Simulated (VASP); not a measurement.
**The (1 0 0) face of MgAu in VASP**

How does the (1 0 0) face of MgAu behave as a surface? The start is a cell from a database of measured crystal structures.

Program: VASP 6.6.1. Level of theory: PBEsol; plane waves and PAW (Au, Mg), in the first sound run; inputs show where later runs differ. Results are calculated unless marked as measured.

Report form: the programs' logs are mostly left out.

The database entry behind the starting cell differs from later determinations by our own check (0.1 to 0.3 % short, probably kX units), so it need not match the best structure at ambient conditions.

## (1) Starting point

Symmetry: Pm-3m, No. 221, cubic system. The conventional cell has a = 3.259 Å, b = 3.259 Å, c = 3.259 Å, α = 90.00°, β = 90.00°, γ = 90.00°. Nearest to Au lie 8 Mg at 2.82 Å. Mg has 8 Au at 2.82 Å nearest. Farther neighbours are not listed.

## (2) The bulk reference

The surface energy counts from the bulk crystal, run with the slab's cutoff and functional on a dense mesh.

Contents of INCAR:

```
SYSTEM = MgAu
PREC = Normal
ENCUT = 300
EDIFF = 1E-05
NELM = 120
ISMEAR = 1
SIGMA = 0.1
LREAL = .FALSE.
ALGO = Fast
GGA = PS
NBANDS = 12
LORBIT = 11
LWAVE = .FALSE.
LCHARG = .FALSE.
KPAR = 2
```

Contents of POSCAR:

```
MgAu
1.0
    3.2590000000      0.0000000000      0.0000000000
    0.0000000000      3.2590000000      0.0000000000
    0.0000000000      0.0000000000      3.2590000000
Au Mg
1 1
Direct
    0.0000000000      0.0000000000      0.0000000000
    0.5000000000      0.5000000000      0.5000000000
```

Contents of KPOINTS:

```
Automatic mesh
0
Gamma
13 13 13
0 0 0
```

PAW data sets: Au and Mg (PBE family, release 64).

On the command line:

```
$ mpirun -np 2 vasp_std
```

Run time: 2 s. Hardware: 2 MPI ranks of AMD EPYC 9R45, shared host; peak memory 0.19 GiB.

This run has no spin polarisation. Its electron count is odd, so without a moment it is a metal by construction. The PAW data sets were made with PBE, which is usual practice but a small mismatch for other functionals.

Numbers from this step:

```
electronic cycles                               : 11
electrons                                       : 13
free energy (TOTEN)                             : -6.865 eV
energy at zero smearing                         : -6.865 eV
Fermi energy                                    : 6.737 eV
labelled metallic, from the levels on this mesh : yes
```

Energy at zero smearing: -6.86519 eV.

## (3) Relaxing the slab

This step: PBEsol; plane waves and PAW (Mg, Au) (VASP 6.6.1).

System of this step: MgAu. The cell holds 8 atoms: 4 Mg and 4 Au. Its edges and angles: a = 3.259 Å, b = 3.259 Å, c = 26.407 Å, α = 90.0°, β = 90.0°, γ = 90.0°. It derives from MgAu. The (1 0 0) slab of MgAu, cut from the database cell. Vacuum lies along c.

The free atoms relax, while those held by selective dynamics keep their cut positions.

INCAR: that of step 2 with these lines changed.

```diff
@@ -10,3 +10,3 @@
 GGA = PS
-NBANDS = 12
+NBANDS = 34
 LORBIT = 11
@@ -15 +15,10 @@
 KPAR = 2
+IBRION = 2
+NSW = 40
+ISIF = 2
+EDIFFG = -0.03
+POTIM = 0.4
+MAXMIX = 40
+IDIPOL = 3
+LDIPOL = .TRUE.
+DIPOL = 0.5 0.5 0.5
```

Contents of POSCAR:

```
MgAu
1.0
    3.2590000000      0.0000000000      0.0000000000
    0.0000000000      3.2590000000      0.0000000000
    0.0000000000      0.0000000000     26.4065000000
Mg Au
4 4
Selective dynamics
Direct
    0.5000000000      0.5000000000      0.2840209800  F F F
    0.5000000000      0.5000000000      0.4074375600  F F F
    0.5000000000      0.5000000000      0.5308541500  T T T
    0.5000000000      0.5000000000      0.6542707300  T T T
    0.0000000000      0.0000000000      0.3457292700  F F F
    0.0000000000      0.0000000000      0.4691458500  F F F
    0.0000000000      0.0000000000      0.5925624400  T T T
    0.0000000000      0.0000000000      0.7159790200  T T T
```

Contents of KPOINTS:

```
Automatic mesh
0
Gamma
8 8 1
0 0 0
```

Potentials, in the order of the species: Mg and Au (PBE family, release 64).

On the command line:

```
$ mpirun -np 2 vasp_std
```

Elapsed: 96 s, on 2 MPI ranks; peak memory 0.34 GiB; 3.2 min of CPU time.

The run keeps the 8 symmetry operations of its start, so it cannot find a distortion of lower symmetry.

The steps of the relaxation:

| step | energy less that of the first step (eV) | largest force (eV/Å) |
| --- | --- | --- |
| 1 | 0.0000 | 0.5258 |
| 2 | -0.0198 | 0.4035 |
| 3 | -0.0434 | 0.2753 |
| 4 | -0.0422 | 0.3698 |
| 5 | -0.0520 | 0.0945 |
| 6 | -0.0520 | 0.0815 |
| 7 | -0.0528 | 0.0716 |
| 8 | -0.0545 | 0.0561 |
| 9 | -0.0548 | 0.0802 |
| 10 | -0.0552 | 0.0403 |
| 11 | -0.0552 | 0.0552 |
| 12 | -0.0552 | 0.0428 |
| 13 | -0.0552 | 0.0502 |
| 14 | -0.0552 | 0.0455 |
| 15 | -0.0562 | 0.0556 |
| 16 | -0.0574 | 0.0683 |
| 17 | -0.0577 | 0.0958 |
| 18 | -0.0580 | 0.0884 |
| 19 | -0.0584 | 0.0576 |
| 20 | -0.0589 | 0.0332 |
| 21 | -0.0592 | 0.0196 |

The atoms that moved most (Å):

| atom | dx | dy | dz | length |
| --- | --- | --- | --- | --- |
| Au8 | 0.000 | 0.000 | -0.196 | 0.196 |
| Au7 | 0.000 | 0.000 | -0.089 | 0.089 |
| Mg3 | 0.000 | 0.000 | -0.010 | 0.010 |
| Mg4 | 0.000 | 0.000 | -0.006 | 0.006 |

The relaxed structure:

```xyz
8
Lattice="3.2590 0.0000 0.0000 0.0000 3.2590 0.0000 0.0000 0.0000 26.4065" Properties=species:S:1:pos:R:3
Mg    1.6295    1.6295    7.5000
Mg    1.6295    1.6295   10.7590
Mg    1.6295    1.6295   14.0084
Mg    1.6295    1.6295   17.2708
Au    0.0000    0.0000    9.1295
Au    0.0000    0.0000   12.3885
Au    0.0000    0.0000   15.5589
Au    0.0000    0.0000   18.7102
```

Numbers from this step:

- electronic cycles: 146
- electrons: 52
- free energy (TOTEN): -25.67 eV
- energy at zero smearing: -25.67 eV
- Fermi energy: 1.251 eV
- dipole moment: 0, 0, 0.07911 e·Å

The run ended after 21 ionic steps, 0.059 eV below its first step, once the forces on the free atoms met EDIFFG = -0.03.

Only the dipole across the slab is computed (IDIPOL = 3); zeros along the plane are no results.

VASP counts the dipole in electrons times Å, so a positive number points the physical dipole along −c.

## (4) Vacuum level and density of states

A static run writes the electrostatic potential without exchange and correlation (LVHAR), which is flat in the vacuum and gives the level to count from. The dipole correction cancels the field that unlike faces would set up across the vacuum.

Contents of INCAR:

```
SYSTEM = MgAu
PREC = Normal
ENCUT = 300
EDIFF = 1E-06
NELM = 120
ISMEAR = 1
SIGMA = 0.1
LREAL = .FALSE.
ALGO = Fast
GGA = PS
NBANDS = 46
LORBIT = 11
LWAVE = .TRUE.
LCHARG = .TRUE.
IDIPOL = 3
LDIPOL = .TRUE.
DIPOL = 0.5 0.5 0.499
LVHAR = .TRUE.
LVACPOTAV = .TRUE.
LELF = .TRUE.
NEDOS = 1500
```

Contents of POSCAR:

```
MgAu
1.0
    3.2590000000      0.0000000000      0.0000000000
    0.0000000000      3.2590000000      0.0000000000
    0.0000000000      0.0000000000     26.4065000000
Mg Au
4 4
Direct
    0.5000000000      0.5000000000      0.2840209800
    0.5000000000      0.5000000000      0.4074375600
    0.5000000000      0.5000000000      0.5304914869
    0.5000000000      0.5000000000      0.6540345379
    0.0000000000      0.0000000000      0.3457292700
    0.0000000000      0.0000000000      0.4691458500
    0.0000000000      0.0000000000      0.5892088391
    0.0000000000      0.0000000000      0.7085469171
```

KPOINTS is that of step 3.

On the command line:

```
$ mpirun -np 2 vasp_std
```

Wall time 19 s (2 MPI ranks); peak memory 0.27 GiB; 38 s of CPU time.

This step gave:

| Item | Value |
| --- | --- |
| electronic cycles | 25 |
| Fermi energy | 1.256 eV |
| DOS at the Fermi level | 3.444 states/eV/cell |
| dipole moment | 0, 0, 0.07940 e·Å |
| vacuum levels | 6.074, 4.72 eV |
| work functions of the upper and lower face | 4.818, 3.464 eV |

The density of states has structure finer than the step of the table below, so its rows give means over 1 eV, whole bins alone (the curve runs from -9.94 to 7.91 eV). Peaks (eV: height): total -5.3: 17.9, -4.9: 20.5, -4.2: 21.8, 7.8: 10.1; Mg s 4.9: 0.497, 5.4: 0.469, 6.2: 0.362, 7.8: 0.318; Mg p 5.7: 0.444, 6.0: 0.416, 6.7: 0.450, 7.6: 0.443; Au s -7.8: 0.821, -7.1: 1.10, -6.4: 1.20, -0.9: 0.836; Au p 0.5: 0.907, 2.8: 0.909, 6.1: 0.867, 7.8: 1.10.

Means over bins of 0.070 eV. The density of states by energy, zero at the Fermi level; means over each step; values in states/eV/cell:

| energy (eV) | total | Mg s | Mg p | Au s | Au p | Au d |
| --- | --- | --- | --- | --- | --- | --- |
| -9 | 0.195 | 0.0173 | 7.7e-4 | 0.0653 | 0.00174 | 3.9e-4 |
| -8 | 0.752 | 0.0603 | 0.00808 | 0.241 | 0.0155 | 0.0154 |
| -7 | 1.60 | 0.0860 | 0.0317 | 0.436 | 0.0421 | 0.197 |
| -6 | 7.69 | 0.208 | 0.0847 | 0.535 | 0.104 | 4.57 |
| -5 | 16.2 | 0.0932 | 0.130 | 0.270 | 0.158 | 12.8 |
| -4 | 15.3 | 0.0514 | 0.0741 | 0.247 | 0.164 | 12.8 |
| -3 | 4.11 | 0.0482 | 0.0353 | 0.209 | 0.125 | 2.91 |
| -2 | 2.74 | 0.0542 | 0.0677 | 0.447 | 0.177 | 1.02 |
| -1 | 2.44 | 0.0819 | 0.0986 | 0.270 | 0.296 | 0.444 |
| 0 | 2.53 | 0.0737 | 0.115 | 0.235 | 0.361 | 0.393 |
| 1 | 2.42 | 0.0903 | 0.115 | 0.152 | 0.338 | 0.268 |
| 2 | 3.03 | 0.0884 | 0.138 | 0.265 | 0.482 | 0.317 |
| 3 | 2.89 | 0.120 | 0.109 | 0.240 | 0.445 | 0.285 |
| 4 | 3.45 | 0.144 | 0.147 | 0.226 | 0.389 | 0.277 |
| 5 | 4.93 | 0.293 | 0.226 | 0.223 | 0.487 | 0.429 |
| 6 | 5.20 | 0.239 | 0.278 | 0.163 | 0.490 | 0.419 |
| 7 | 5.82 | 0.142 | 0.328 | 0.137 | 0.472 | 0.416 |

Zero at the Fermi level. The planar average of the electrostatic potential by height:

height (Å), planar average of the electrostatic potential (eV) and a bar from the least value:
```
      0.0        3.9 ############################
      0.5        3.5 ############################
      1.0        3.5 ############################
      1.5        3.5 ############################
      2.0        3.5 ############################
      2.5        3.5 ############################
      3.0        3.5 ############################
      3.5        3.5 ############################
      4.0        3.4 ############################
      4.5        3.4 ############################
      5.0        3.3 ###########################
      5.5        3.0 ###########################
      6.0        2.2 ##########################
      6.5        0.4 ######################
      7.0       -3.1 ################
      7.5       -4.8 #############
      8.0       -3.5 ################
      8.5       -6.7 ##########
      9.0      -12.3 
      9.5      -10.3 ####
     10.0       -4.0 ###############
     10.5       -4.3 ##############
     11.0       -4.3 ##############
     11.5       -4.0 ###############
     12.0      -10.2 ####
     12.5      -12.6 
     13.0       -7.1 #########
     13.5       -3.6 ###############
     14.0       -4.7 ##############
     14.5       -4.0 ###############
     15.0       -8.1 ########
     15.5      -12.6 
     16.0       -9.2 ######
     16.5       -3.0 #################
     17.0       -4.2 ###############
     17.5       -4.6 ##############
     18.0       -6.5 ##########
     18.5      -11.7 #
     19.0      -10.0 #####
     19.5       -1.1 ####################
     20.0        3.6 ############################
     20.5        4.5 #############################
     21.0        4.7 ##############################
     21.5        4.8 ##############################
     22.0        4.8 ##############################
     22.5        4.8 ##############################
     23.0        4.8 ##############################
     23.5        4.8 ##############################
     24.0        4.8 ##############################
     24.5        4.8 ##############################
     25.0        4.8 ##############################
     25.5        4.8 ##############################
     26.0        4.7 ##############################
```

Density of states in the PAW spheres, an atom over height of the layer and energy from the Fermi level.

Ten even steps from '_' (0.01 states/eV) to '@' (5.58 states/eV), each cell a mean:
```
________________
________________
________________
________________
________________
________________
________________
________________
______________..
__________..__==
__..__..__::__@@
__==__==__--__%%
__##__##__##__**
__%%__##__**__==
__##__++__++__::
__++__**__**____
__::__--__--____
______..__..____
________________
________________
________________
________________
```
Columns: height of the layer (Å) from 7.5 to 18.7 (not evenly spaced); rows upwards: energy from the Fermi level (eV) from -7.9 to 0.5.

Force by atom:

| atom | x (eV/Å) | y (eV/Å) | z (eV/Å) | size |
| --- | --- | --- | --- | --- |
| Mg1 | 0.000 | 0.000 | 0.450 | 0.450 |
| Mg2 | 0.000 | 0.000 | -0.102 | 0.102 |
| Mg3 | 0.000 | 0.000 | 0.005 | 0.005 |
| Mg4 | 0.000 | 0.000 | -0.012 | 0.012 |
| Au5 | 0.000 | 0.000 | -0.319 | 0.319 |
| Au6 | 0.000 | 0.000 | -0.038 | 0.038 |
| Au7 | 0.000 | 0.000 | 0.013 | 0.013 |
| Au8 | 0.000 | 0.000 | 0.003 | 0.003 |

ELF in the ca plane at fractional y = 0.000, with atoms of Au within 0.2 Å of it. It is the smooth field of the valence electrons, not physical close to the nuclei.

Ten even steps from '0' (0.00) to '9' (0.60), each cell a mean:
```
00000000000101245666655200454455100454454101
00000000000011356777666544654456544654456445
00000000011012357898765555555455555554455555
00000000022012468999865444444444444444444444
00000000023012468999765444554455444454455444
00000000001012357888765555655455555554456555
00000000000111246676656312554455312554455212
00000000000101245666555100354454000354453050
```
Columns run along c (16.0 Å, from fractional 0.01 to 0.62 of the cell), rows up along a (3.3 Å). Atoms in or near the plane, at fractional coordinates: Au at (0.35, 0.00), Au at (0.47, 0.00), Au at (0.59, 0.00).

Valence density in the ca plane at fractional y = 0.000, with atoms of Au within 0.2 Å of it. It is the smooth field of the valence electrons, not physical close to the nuclei.

Values in e/Å³, 5 rows by 16 columns, each cell a mean:
```
0.0 0.0 0.0 0.0 0.0 0.0 0.0 0.2 2.0 1.9 0.2 1.4 2.5 0.4 1.0 2.7
0.0 0.0 0.0 0.0 0.0 0.0 0.0 0.1 0.5 0.5 0.1 0.4 0.6 0.2 0.3 0.6
0.0 0.0 0.0 0.0 0.0 0.0 0.1 0.1 0.2 0.2 0.1 0.2 0.2 0.1 0.2 0.2
0.0 0.0 0.0 0.0 0.0 0.0 0.0 0.1 0.8 0.8 0.2 0.6 1.0 0.2 0.4 1.1
0.0 0.0 0.0 0.0 0.0 0.0 0.0 0.2 2.5 2.4 0.3 1.7 3.1 0.4 1.2 3.3
```
Columns run along c (16.0 Å, from fractional 0.01 to 0.62 of the cell), rows up along a (3.3 Å). Atoms in or near the plane, at fractional coordinates: Au at (0.35, 0.00), Au at (0.47, 0.00), Au at (0.59, 0.00).

Electrostatic potential energy in the ca plane at fractional y = 0.000, with atoms of Au within 0.2 Å of it. With pseudopotentials it is smooth inside the atoms' cores, unlike the true potential.

Ten even steps from '0' (-63 eV) to '9' (5 eV), each cell a mean:
```
99999999999999999999995100389985100389973001
99999999999999999999998534699997434799996435
99999999999999999999999988999999888999999888
99999999999999999999999999999999999999999999
99999999999999999999999999999999999999999999
99999999999999999999999766899999767899998667
99999999999999999999996312589996212589985212
99999999999999999999984000279984000379972000
```
Columns run along c (16.0 Å, from fractional 0.01 to 0.62 of the cell; values clipped at the 3rd and 97th percentile), rows up along a (3.3 Å). Atoms in or near the plane, at fractional coordinates: Au at (0.35, 0.00), Au at (0.47, 0.00), Au at (0.59, 0.00).

The map of layer states is cut here 0.5 eV above the Fermi level, so it leaves out the states above that.

The vacuum level lies 4.82 eV above the Fermi level at the upper face; the two faces differ by 1.35 eV, the step that the slab's dipole of 0.079 e·Å makes.

VASP counts the dipole in electrons times Å, so a positive number points the physical dipole along −c.

The program found no field-free point at its default tolerance, but its printed level agrees with the flat part of the planar average.

On this mesh the fine structure of the density of states is sampling noise, and high empty states may be cut by the number of bands.

## (5) Tunnelling image, filled states within 1.5 eV

A partial density over this window, at constant height above the top atom, is the Tersoff-Hamann picture of a tunnelling image.

Contents of INCAR:

```
SYSTEM = MgAu
PREC = Normal
ENCUT = 300
EDIFF = 1E-05
NELM = 120
ISMEAR = 1
SIGMA = 0.1
LREAL = .FALSE.
ALGO = Fast
GGA = PS
NBANDS = 46
LWAVE = .FALSE.
LCHARG = .FALSE.
ISTART = 1
LPARD = .TRUE.
NBMOD = -3
EINT = -1.5 0
LSEPB = .FALSE.
LSEPK = .FALSE.
```

POSCAR is that of step 4.

KPOINTS is that of step 4.

The WAVECAR or CHGCAR of an earlier step is read.

On the command line:

```
$ mpirun -np 2 vasp_std
```

The job ended after 1 s (2 MPI ranks).

(Continued in part 2 of 2.)

[Lines on the potential files, build, host, timing and source positions are cut from VASP's logs without a mark.]

[Logs are printed without paths, hosts, clocks, repeated set-up lines and the standing remarks that a program may print on its own settings, such as how far it seeks lower states.]

[Hosts, paths, dates, database ids (printed as entryN), source tags and the programs' standing remarks are cut or masked in the printed files.]

[In band tables of VASP the shares of atoms and orbitals are scaled to a sum of 1 inside the atoms' spheres.]

[Runs that stopped without an error message from VASP are left out.]
